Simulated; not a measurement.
Input

```yaml
crystal:
  lattice:
    - [4.4691335775, -2.3015586197, 0.0]
    - [4.4691335775, 2.3015586197, 0.0]
    - [0.0, 0.0, 9.8759877929]
  atoms:
    - { symbol: I, position: [0.8427352896, 0.1572647104, 0.1220149726] }
    - { symbol: I, position: [0.6572647104, 0.3427352896, 0.6220149726] }
    - { symbol: I, position: [0.1572647104, 0.8427352896, 0.8779850274] }
    - { symbol: I, position: [0.3427352896, 0.6572647104, 0.3779850274] }
hamiltonian:
  xc: pbe
  pseudopotentials:
    kind: paw
    paw:
      I: "pseudopotentials/I.paw"
basis:
  ecutwfc: 420
  fft_grid_basis: typed
kpoints:
  mp_grid: { grid: [3, 3, 2], shift: [0, 0, 0] }
magnetization:
  spin_polarized: false
scf:
  occupations: { method: fermi_dirac, width: 0.05 }
  lower_state_search: "off"
output:
  stress: true
```

Terminal output

```
Engine: dft, x86_64-unknown-linux-gnu
Pseudopotentials: kind: paw
Pseudopotential: I, paw, valence charge 17, recommended cutoff 420 eV (normal) 
Functional definition: PBE
  parameter kappa = 0.804
  parameter beta = 0.06672455060314922
  exchange = pbe_x(kappa = kappa, mu = beta*pi^2/3)
  correlation = pbe_c(beta = beta)
Crystal: 4 atoms, lattice volume = 203.168 Å³
Basis set: ecut = 420 eV, 3981 PW (Γ)
Bands: 39, of which v1, the nominal top of the filled ones, is band 34 counted from 1 (33 counted from 0)
Symmetry: 8 space group operations
Space group: Cmce (ITA 64), of the structure as read, at distance tolerance 5.9e-5 Å
k-points: 8 of 18
Non-local potential: I, projectors of the file, l = 0: 2, l = 1: 2, l = 2: 2, l = 3: 2
PAW form: soft (Blöchl's): semilocal exchange-correlation on the pseudo side does not see the compensation charge
PAW one-centre angular grid: I, 590 points (default); XC on 64 Gauss nodes
Initial density: superposition of atomic densities (neutral atoms: chi_scale 0, normalization atom), corrected by the library's trained network
Initial wavefunctions: pseudopotential atomic-orbital guess
Functional: x = pbe(κ = 0.804, μ = 0.2195149727645171), c = pbe(β = 0.06672455060314922)
SCF iter   1: F=—  HF=-30051.673045 eV  |F-HF|=—  |Δ(HF+E_count)|=         —  Δρ=8.32e-4  dr2=9.77e-4  ethr=1.77e-3  ⟨swp⟩=9.5  Hψ=1467  notcnv=0
SCF iter   2: F=—  HF=-30051.673834 eV  |F-HF|=—  |Δ(HF+E_count)|=   7.89e-4  Δρ=5.20e-4  dr2=5.39e-4  ethr=1.44e-6  ⟨swp⟩=3.0  Hψ=741  notcnv=0
SCF iter   3: F=—  HF=-30051.674173 eV  |F-HF|=—  |Δ(HF+E_count)|=   3.38e-4  Δρ=2.22e-4  dr2=8.79e-5  ethr=7.93e-7  ⟨swp⟩=2.2  Hψ=464  notcnv=0
SCF iter   4: F=—  HF=-30051.674315 eV  |F-HF|=—  |Δ(HF+E_count)|=   1.42e-4  Δρ=6.22e-5  dr2=8.68e-6  ethr=1.29e-7  ⟨swp⟩=2.0  Hψ=424  notcnv=0
SCF iter   5: F=—  HF=-30051.674317 eV  |F-HF|=—  |Δ(HF+E_count)|=   2.54e-6  Δρ=3.26e-5  dr2=3.62e-6  ethr=1.28e-8  ⟨swp⟩=3.0  Hψ=619  notcnv=0
SCF iter   6: F=—  HF=-30051.674317 eV  |F-HF|=—  |Δ(HF+E_count)|=   1.01e-7  Δρ=1.12e-5  dr2=2.89e-7  ethr=5.33e-9  ⟨swp⟩=3.0  Hψ=584  notcnv=0
SCF iter   7: F=-30051.674317 eV  HF=-30051.674317 eV  |F-HF|=5.21e-9  |Δ(HF+E_count)|=   8.01e-8  Δρ=2.91e-6  dr2=2.60e-8  ethr=1.47e-10  ⟨swp⟩=5.0  Hψ=1066  notcnv=0
SCF 1 converged in 7 iterations: F = -30051.674317 eV  dr2 = 2.60e-8
SCF converged after 7 iterations
Free energy (F): -30051.674317 eV
Harris-Foulkes:  -30051.674317 eV  (|F-HF|=5.21e-9)
Internal energy: -30051.674309 eV  (E = F + TS)
E sigma→0 (E₀):  -30051.674313 eV
Entropy (-TS):   -0.000008 eV (-0.002 meV/atom)
Fermi energy:    3.572171 eV
--- Per-component energies (eV) ---
  E_band       = -1709.170631
  E_kinetic    = 751.892069
  E_local      = -9179.313309  (includes V_loc(G=0)·N_el)
  E_nonlocal   = -368.029525
  E_hartree    = 4626.061400
  E_xc         = -510.224804
  E_vxc        = -511.245580  (∫ρ·V_xc dr)
  E_paw        = -19258.352048  (= ΣΔE_a)
  E_vpaw       = -1654.593767  (= ΣTr[D̂ρ^β])
  E_aug_tail   = -0.000023  (compensation charges beyond the density's cutoff)
  E_ewald      = -6113.708071
  E_smearing   = -0.000008  (= −TS)
  E_closure    = -0.000000  (closes the sum)
  Σ components = -30051.674317   (vs F -30051.674317, Δ=0.00e0)
--- Stress (GPa, compression-positive) ---
        0.048253       0.000000       0.000000
        0.000000      -0.201183      -0.000000
        0.000000      -0.000000      -0.178891
  P = ⅓ Tr σ = -0.1106 GPa (-1.106 kbar)
```

Launched by

```sh
dft run input.yaml --threads 1 --pin off --max-ram 3584MiB --backend cpu --events-out ev --progress --plain --runs-dir out
```

On 1 thread of Intel(R) Xeon(R) Platinum 8259CL CPU @ 2.50GHz (Skylake/Cascade Lake) (shared host) this took about 5.1 s of wall time and 5 s of CPU time.
